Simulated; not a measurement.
**LuHf4O: competing structures**

Method: DFT PBE, scalar-relativistic, plane waves, PAW. All cells share a 420 eV cutoff and Γ-centred k meshes spaced at most about 0.3 Å⁻¹ (about 0.25 or finer for metals, 2π included). No spin polarisation.

Energies over the elements count from the elements' standard structures at the same level (O₂ as a molecule), with no fitted energy shifts.

These are static total energies at zero pressure. The comparison covers the computed candidates alone. Spin–orbit coupling, which can matter for Hf, is left out. A magnetic state wasn't ruled out in cells without spin, among them P-6m2, P4/mmm at 20.3 Å³/atom, P4/mmm at 22.5 Å³/atom, F-43m.

Invented guesses were relaxed alike, and ends that match in structure were merged. ΔE counts from the first row. Coordination counts Hf or Lu atoms around O (for each partner element, those within 1.25 times its shortest distance or 1.15 times the sum of covalent radii, where it is the nearest in units of that sum or under 1.3; the shortest distance is added where it is long for a bond). The ends were matched against large subsets of the Crystallography Open Database and the Materials Project, so a missing match doesn't prove that a structure is unreported.

| # | reached from | type and space group | atoms | Å³/atom | coordination | ΔE (meV/atom) | gap on mesh (eV) | in databases |
| --- | --- | --- | --- | --- | --- | --- | --- | --- |
| 1 | CePdPt4 type (P-6m2) | P-6m2 (No. 187) | 6 | 22.7 | O 6 | 0 | 0.00 | no match |
| 2 | MnFeSi4 type (P4/mmm) | P4/mmm (No. 123) | 6 | 20.3 | O 8 | 38 | 0.00 | no match |
| 3 | GdYH4 type (P4/mmm) | P4/mmm (No. 123) | 6 | 22.5 | O 8 | 249 | 0.00 | no match |
| 4 | SmDyFe4 type (F-43m) | F-43m (No. 216) | 6 | 23.5 | O 4 from 3.6 Å | 791 | 0.00 | no match |

The lowest: Space group P-6m2 (No. 187), hexagonal, a = 7.051 Å, c = 3.165 Å. Lu has 2 Lu at 3.16 Å, 15 Hf at 3.88–4.07 Å and 3 O at 4.07 Å; Hf on a site of symmetry -6m2 has 6 Hf at 2.83 Å and 2 Hf at 3.16 Å; Hf on a site of symmetry mm2 has 2 O at 2.34 Å, 4 Hf at 2.83–2.99 Å, 2 Hf at 3.16 Å and 4 Lu at 3.88 Å; around O lie 6 Hf at 2.34 Å. Its energy over the elements is −0.07 eV/atom. A negative formation energy is needed for stability but isn't enough: competing phases decide. An observed structure of this formula, if there is one, may be missing.

```cif
data_structure
_symmetry_space_group_name_H-M 'P 1'
_symmetry_Int_Tables_number 1
_cell_length_a 7.0508
_cell_length_b 7.0508
_cell_length_c 3.1645
_cell_angle_alpha 90.000
_cell_angle_beta 90.000
_cell_angle_gamma 120.000
_cell_volume 136.24
loop_
_atom_site_label
_atom_site_type_symbol
_atom_site_fract_x
_atom_site_fract_y
_atom_site_fract_z
_atom_site_occupancy
Lu1 Lu 0.00000 0.00000 0.00000 1
Hf1 Hf 0.33333 0.66667 0.00000 1
Hf2 Hf 0.52550 0.47450 0.50000 1
Hf3 Hf 0.52550 0.05100 0.50000 1
Hf4 Hf 0.94900 0.47450 0.50000 1
O1 O 0.66667 0.33333 0.00000 1
```

The second: Space group P4/mmm (No. 123), tetragonal, a = 3.012 Å, c = 13.453 Å. Around Lu lie 4 Lu at 3.01 Å and 8 Hf at 3.24 Å; Hf on its first site has 5 Hf at 2.86–3.01 Å and 4 Lu at 3.24 Å; Hf on its second site has 4 O at 2.56 Å and 6 Hf at 2.84–3.01 Å; around O lie 8 Hf at 2.56 Å and 4 O at 3.01 Å. Counting Hf or Lu atoms around O, the first has O 6 and the second has O 8. Cells relaxed within their symmetry can be saddle points.

```cif
data_structure
_symmetry_space_group_name_H-M 'P 1'
_symmetry_Int_Tables_number 1
_cell_length_a 3.0124
_cell_length_b 3.0124
_cell_length_c 13.4525
_cell_angle_alpha 90.000
_cell_angle_beta 90.000
_cell_angle_gamma 90.000
_cell_volume 122.08
loop_
_atom_site_label
_atom_site_type_symbol
_atom_site_fract_x
_atom_site_fract_y
_atom_site_fract_z
_atom_site_occupancy
Lu1 Lu 0.00000 0.00000 0.50000 1
Hf1 Hf 0.50000 0.50000 0.31816 1
Hf2 Hf 0.50000 0.50000 0.89445 1
Hf3 Hf 0.50000 0.50000 0.10555 1
Hf4 Hf 0.50000 0.50000 0.68184 1
O1 O 0.00000 0.00000 0.00000 1
```

Some candidate types were left out of the draw beforehand, so a known form may be missing.
